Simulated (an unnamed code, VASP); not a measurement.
# PbF2: VASP beside the unnamed code

Contents of INCAR:

```
PREC = Accurate
ENCUT = 600
EDIFF = 1E-6
ISMEAR = -1
SIGMA = 0.05
LREAL = False
LASPH = True
NELM = 80
ALGO = Normal
ISIF = 3
LWAVE = False
LCHARG = False
GGA = PE
IBRION = 2
NSW = 100
EDIFFG = -0.005
```

KPOINTS

```
regular mesh
0
Gamma
  11 11 11
```

Contents of POSCAR:

```
PbF2
1.0
    0.0000000000      2.5553258337      2.5553258337
    2.5553258337      0.0000000000      2.5553258337
    2.5553258337      2.5553258337      0.0000000000
Pb F
1 2
Direct
    0.0000000000      0.0000000000      0.0000000000
    0.2500000000      0.2500000000      0.2500000000
    0.7500000000      0.7500000000      0.7500000000
```

Input for the unnamed code:

```yaml
crystal:
  lattice:
    - [0.0, 2.5553258337, 2.5553258337]
    - [2.5553258337, 0.0, 2.5553258337]
    - [2.5553258337, 2.5553258337, 0.0]
  atoms:
    - { symbol: Pb, position: [0.0, 0.0, 0.0] }
    - { symbol: F, position: [0.25, 0.25, 0.25] }
    - { symbol: F, position: [0.75, 0.75, 0.75] }
kpoints:
  mp_grid: { grid: [11, 11, 11] }
scf:
  occupations: { method: fermi_dirac, width: 0.05 }
hamiltonian:
  xc: pbe
  pseudopotentials: { kind: paw }
output:
  forces: true
  stress: true
relax:
  f_tol: 0.005
  max_steps: 80
  cell: {}
```

Alike in both runs: task relaxation of cell and atoms; functional PBE; k mesh 11 × 11 × 11; occupations fermi-dirac, width 0.05 eV; no spin polarisation.

|  | VASP | unnamed code |
| --- | --- | --- |
| version | VASP 6.6.1 | unnamed code |
| potentials or method | VASP PAW PBE potentials, release 64 (Pb_d, F) | PAW with the unnamed code's default frozen-core files, scalar-relativistic |
| plane-wave cutoff (eV) | 600 | 420 |
| valence electrons in the cell | 28 | 28 |

The unnamed code gave:

- relaxed volume (Å³/atom): 18.00
- relaxed cell length with the largest relative difference (Å): 4.243
- energy change over the relaxation (meV/atom): -1366

Question: Estimate VASP's values.

Answer: Relaxed volume (Å³/atom): 17.45; relaxed cell length with the largest relative difference (Å): 4.199; energy change over the relaxation (meV/atom): -1340.

Caveats: the volume moved by over 15 % (VASP). A k mesh can miss the band edges.

Time and hardware:

|  | VASP | unnamed code |
| --- | --- | --- |
| wall time | not given | 28 s |
| run on | 1 core | 1 thread |
| processor | Intel Xeon 6975P-C (Granite Rapids) | not recorded |
| launch command | `mpirun -np 1 vasp_std > vasp.out` | `dft run input.yaml --threads 1 --pin off --max-ram 3072MiB --backend cpu --events-out ev --progress --plain --runs-dir out` |

Each run was timed once on a host shared with other jobs, which can slow it. The unnamed code's time covers its whole relaxation, of 13 steps. The unnamed code was a development build. These times show the scale of the cost.
